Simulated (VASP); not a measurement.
## Input and output of a VASP r²SCAN single-point calculation on BeSe (zincblende)

INCAR

```
EDIFF = 1E-7
METAGGA = R2SCAN
LWAVE = .FALSE.
NELM = 120
LCHARG = .TRUE.
LELF = .TRUE.
LASPH = .TRUE.
ISIF = 2
NSW = 0
IBRION = -1
ALGO = Normal
NBANDS = 11
PREC = Accurate
LREAL = .FALSE.
ISMEAR = 0
SIGMA = 0.01
ENCUT = 520
```

KPOINTS

```
KPOINTS created by Atomic Simulation Environment
0
Gamma
8 8 8
0 0 0
```

KPOINTS_OPT

```
special points
6
Reciprocal
0.0000000000 0.0000000000 0.0000000000 1
-0.5000000000 -0.5000000000 0.0000000000 1
-0.3750000000 -0.3750000000 0.2500000000 1
-0.3750000000 0.0000000000 0.3750000000 1
0.0000000000 0.0000000000 0.5000000000 1
-0.5000000000 -0.2500000000 0.2500000000 1
```

POSCAR

```
Be Se
 1.0000000000000000
     0.0000000000000000    2.5810353737346929    2.5810353737346929
     2.5810353737346929    0.0000000000000000    2.5810353737346929
     2.5810353737346929    2.5810353737346929    0.0000000000000000
 Be  Se
   1   1
Cartesian
  0.0000000000000000  0.0000000000000000 -0.0000000000000000
  1.2905176868673465  1.2905176868673465  1.2905176868673465
```

VASP ran with the recommended PBE PAW datasets (8 valence electrons in the cell).

Command

```
mpirun -np 1 vasp_std
```

From OUTCAR

```
k-points           NKPTS =     29   k-points in BZ     NKDIM =     29   number of bands    NBANDS=     11

   NELECT =       8.0000    total number of electrons

   dimension x,y,z NGX =    28 NGY =   28 NGZ =   28
   dimension x,y,z NGXF=    56 NGYF=   56 NGZF=   56

  energy-cutoff  :      520.00
  volume of cell :       34.39
      direct lattice vectors                 reciprocal lattice vectors
     0.000000000  2.581035374  2.581035374    -0.193720708  0.193720708  0.193720708
     2.581035374  0.000000000  2.581035374     0.193720708 -0.193720708  0.193720708
     2.581035374  2.581035374  0.000000000     0.193720708  0.193720708 -0.193720708

 k-points in reciprocal lattice and weights: KPOINTS created by Atomic Simulation Env
   0.00000000  0.00000000  0.00000000       0.002
   0.12500000  0.00000000  0.00000000       0.016
   0.25000000  0.00000000  0.00000000       0.016
   0.37500000  0.00000000  0.00000000       0.016
   0.50000000  0.00000000  0.00000000       0.008
   0.12500000  0.12500000  0.00000000       0.012
   0.25000000  0.12500000  0.00000000       0.047
   0.37500000  0.12500000  0.00000000       0.047
   ...

 E-fermi :   3.1517

 k-point     1 :       0.0000    0.0000    0.0000
  band No.  band energies     occupation
      1     -11.2480      2.00000
      2       3.0145      2.00000
      3       3.0145      2.00000
      4       3.0145      2.00000
      5       8.0560      0.00000
      6       8.6074      0.00000
      7       8.6074      0.00000
      8       8.6074      0.00000
      9      15.9384      0.00000
     10      16.1306      0.00000
     11      16.1306      0.00000

 k-point     2 :       0.1250    0.0000    0.0000
  band No.  band energies     occupation
      1     -11.0889      2.00000
      2       1.7191      2.00000
      3       2.8069      2.00000
      4       2.8069      2.00000
      5       8.2216      0.00000
      6       8.9638      0.00000
      7       8.9638      0.00000
      8       9.7635      0.00000
      9      15.2366      0.00000
     10      15.2366      0.00000
     11      16.1494      0.00000

 k-point     3 :       0.2500    0.0000    0.0000
  band No.  band energies     occupation
      1     -10.6567      2.00000
      2      -0.4101      2.00000
      3       2.3924      2.00000
      4       2.3924      2.00000
      5       8.1004      0.00000
      6       9.5207      0.00000
      7       9.5207      0.00000
      8      12.0375      0.00000
      9      14.9343      0.00000
     10      14.9343      0.00000
     11      15.9713      0.00000

 k-point     4 :       0.3750    0.0000    0.0000
  band No.  band energies     occupation
      1     -10.1249      2.00000
      2      -2.1104      2.00000
      3       2.0572      2.00000
      4       2.0572      2.00000
      5       7.9729      0.00000
      6       9.6211      0.00000
      7       9.6211      0.00000
      8      13.5413      0.00000
      9      16.2788      0.00000
     10      16.2788      0.00000
     11      16.2905      0.00000

 k-point     5 :       0.5000    0.0000    0.0000
  band No.  band energies     occupation
      1      -9.8586      2.00000
      2      -2.7820      2.00000
      3       1.9344      2.00000
      4       1.9344      2.00000
      5       7.9231      0.00000
      6       9.5624      0.00000
      7       9.5624      0.00000
      8      13.7868      0.00000
      9      17.4630      0.00000
     10      18.1356      0.00000
     11      18.1356      0.00000

 k-point     6 :       0.1250    0.1250    0.0000
  band No.  band energies     occupation
      1     -11.0358      2.00000
      2       1.9159      2.00000
      3       2.4110      2.00000
      4       2.4110      2.00000
      5       8.0940      0.00000
      6       9.3459      0.00000
      7       9.5857      0.00000
      8       9.5857      0.00000
      9      13.8174      0.00000
     10      16.4706      0.00000
     11      16.7024      0.00000

 k-point     7 :       0.2500    0.1250    0.0000
  band No.  band energies     occupation
      1     -10.6931      2.00000
      2       0.2236      2.00000
      3       1.9281      2.00000
      4       2.1062      2.00000
      5       8.1647      0.00000
      6       9.5012      0.00000
      7      10.4025      0.00000
      8      10.8600      0.00000
      9      13.8048      0.00000
     10      16.3577      0.00000
     11      17.1601      0.00000

 k-point     8 :       0.3750    0.1250    0.0000
  band No.  band energies     occupation
      1     -10.1830      2.00000
      2      -1.5379      2.00000
      3       1.6211      2.00000
      4       1.6326      2.00000
      5       8.3124      0.00000
      6       9.6845      0.00000
      7      10.5959      0.00000
      8      11.7526      0.00000
      9      15.6929      0.00000
     10      16.9330      0.00000
     11      17.2711      0.00000

 k-point     9 :       0.5000    0.1250    0.0000
  band No.  band energies     occupation
      1      -9.8004      2.00000
      2      -2.5382      2.00000
      3       1.1978      2.00000
      4       1.6244      2.00000
      5       8.3792      0.00000
      6       9.6168      0.00000
      7      10.3187      0.00000
      8      13.4800      0.00000
      9      15.9659      0.00000
     10      18.1418      0.00000
     11      18.2945      0.00000

 k-point    10 :      -0.3750    0.1250    0.0000
  band No.  band energies     occupation
      1      -9.8909      2.00000
      2      -2.3180      2.00000
      3       1.0241      2.00000
      4       1.8968      2.00000
      5       8.5607      0.00000
      6       9.7087      0.00000
      7      10.0503      0.00000
      8      13.6418      0.00000
      9      15.6885      0.00000
     10      16.1811      0.00000
     11      18.4979      0.00000

 k-point    11 :      -0.2500    0.1250    0.0000
  band No.  band energies     occupation
      1     -10.3615      2.00000
      2      -1.0104      2.00000
      3       1.1920      2.00000
      4       2.3540      2.00000
      5       8.7531      0.00000
      6       9.7195      0.00000
      7       9.9207      0.00000
      8      12.0184      0.00000
      9      14.0318      0.00000
     10      16.3629      0.00000
     11      17.5917      0.00000

 k-point    12 :      -0.1250    0.1250    0.0000
  band No.  band energies     occupation
      1     -10.8375      2.00000
      2       0.6760      2.00000
      3       1.8292      2.00000
      4       2.7701      2.00000
      5       8.6867      0.00000
      6       9.1327      0.00000
      7       9.4531      0.00000
      8      10.8832      0.00000
      9      14.0184      0.00000
     10      15.2909      0.00000
     11      17.1182      0.00000

 k-point    13 :       0.2500    0.2500    0.0000
  band No.  band energies     occupation
      1     -10.4581      2.00000
      2       0.0553      2.00000
      3       1.3708      2.00000
      4       1.3708      2.00000
      5       7.3313      0.00000
      6       9.3457      0.00000
      7      11.7087      0.00000
      8      11.7087      0.00000
      9      13.8786      0.00000
     10      17.4776      0.00000
     11      18.3016      0.00000

 k-point    14 :       0.3750    0.2500    0.0000
  band No.  band energies     occupation
      1     -10.0355      2.00000
      2      -1.0868      2.00000
      3       0.7848      2.00000
      4       1.0268      2.00000
      5       7.3722      0.00000
      6       9.2283      0.00000
      7      12.0120      0.00000
      8      12.4220      0.00000
      9      16.0231      0.00000
     10      18.3038      0.00000
     11      18.4358      0.00000

 k-point    15 :       0.5000    0.2500    0.0000
  band No.  band energies     occupation
      1      -9.6446      2.00000
      2      -1.9710      2.00000
      3       0.0256      2.00000
      4       1.0105      2.00000
      5       7.6228      0.00000
      6      10.7083      0.00000
      7      11.8185      0.00000
      8      12.2097      0.00000
      9      16.5637      0.00000
     10      18.3233      0.00000
     11      18.8761      0.00000

 k-point    16 :      -0.3750    0.2500    0.0000
  band No.  band energies     occupation
      1      -9.5904      2.00000
      2      -2.0472      2.00000
      3      -0.4450      2.00000
      4       1.3226      2.00000
      5       8.0314      0.00000
      6      11.5325      0.00000
      7      11.6512      0.00000
      8      13.2227      0.00000
      9      14.2729      0.00000
     10      15.6814      0.00000
     11      19.8984      0.00000

 ...

  Total        0.0562732      0.0562732      0.0562732      0.0000000      0.0000000     -0.0000000
  in kB        2.6218068      2.6218068      2.6218068      0.0000000      0.0000000     -0.0000000
  external PRESSURE =       2.6218068 kB  Pullay stress =       0.0000000 kB

 POSITION                                       TOTAL-FORCE (eV/Angst)
 -----------------------------------------------------------------------------------
      0.00000      0.00000      0.00000         0.000000     -0.000000      0.000000
      1.29052      1.29052      1.29052        -0.000000      0.000000     -0.000000
 -----------------------------------------------------------------------------------
    total drift:                                0.000000      0.000000      0.000000

  FREE ENERGIE OF THE ION-ELECTRON SYSTEM (eV)
  ---------------------------------------------------
  free  energy   TOTEN  =       -20.5286042724 eV

  energy  without entropy=      -20.5286042724  energy(sigma->0) =      -20.52860427
```

```yaml
gap_between_bands_v_and_c: 3.12 eV
least_direct_gap: 5.04 eV
pressure: 0.3 GPa
```

Band v is the last that the valence electrons fill when counted band by band, and c is the next.

The run took about 22 s on one core of a shared host (Intel Xeon 6975P-C) and held 0.17 GiB at most.
